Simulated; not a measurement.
CsCl-type ZrCu

The computed numbers are results of r²SCAN, scalar-relativistic (no spin polarisation) in a plane-wave PAW code at 500 eV, 10×10×10 k-mesh, Gaussian smearing of 0.05 eV. The datasets are the program's generated set soft_2.

```
Zr Cu
1.0
     3.25403    0.00000    0.00000
     0.00000    3.25403    0.00000
     0.00000    0.00000    3.25403
Zr Cu
1 1
Direct
  0.00000 0.00000 0.00000
  0.50000 0.50000 0.50000
```

The start was a prototype's sites filled with these elements, not a measured cell.

The cell has space group Pm-3m (read at 0.01 Å). In it the stress is 0.00, 0.00, 0.00, 0.00, 0.00, 0.00 GPa and the largest force component 0.000 eV/Å. Each change below starts from this cell, without further relaxation. Stress is in GPa, positive in compression, in the order xx, yy, zz, yz, xz, xy; energies are counted from the cell above and are free energies with the smearing's entropy, which match forces and stress in a metal.

Task: One atom was moved along a Cartesian axis, and these forces appeared. Which atom, and about how far?
| atom | Fx (eV/Å) | Fy | Fz |
| --- | --- | --- | --- |
| Zr1 | -0.155 | 0.000 | 0.000 |
| Cu2 | 0.155 | 0.000 | 0.000 |

Result: Atom 1 (Zr) is moved by 0.05 Å along x; the energy changes by 3.9 meV per cell. Moving the other atom the opposite way is the same thing.

Task: What stress follows from an engineering strain of 3 % in yz, atoms carried along?

Result: -0.05, 0.12, 0.12, -1.21, 0.00, 0.00 GPa; the energy changes by 3.9 meV per cell.
The change of the stress over the strain gives a clamped-atom stiffness of about 40 GPa for this component.
In a harmonic crystal the energy would rise by V(½Cε² − σ₀ε), with σ₀ the stress of the unstrained cell, = 3.9 meV, which matches.

Task: All atoms and the cell are disturbed at random:
```
CELL_PARAMETERS angstrom
3.19182 -0.02507 -0.04842
-0.02507 3.30556 0.01687
-0.04842 0.01687 3.25125
ATOMIC_POSITIONS crystal
Zr 0.04995 0.01762 0.02488
Cu 0.45005 0.48238 0.47512
```
Give the energy change, the stress and the forces.

Result: 291.9 meV per cell; stress 5.27, 5.23, 5.30, 1.23, 4.10, 2.91 GPa.
```
atom  Fx (eV/Å)      Fy      Fz
 Zr1     -1.329  -0.598  -0.836
 Cu2      1.329   0.598   0.836
```

Time and hardware: 4 timed runs behind this (r2SCAN single point; inputs of 2 atoms) took 6.7 to 36 s of wall time each, on 2 threads of Arm Neoverse V2. Launch command: `dft run input.yaml --threads 2 --pin off --max-ram 2662MiB --backend cpu --events-out ev --progress --plain --runs-dir out`. The hosts were shared with other jobs. The program was a development build.
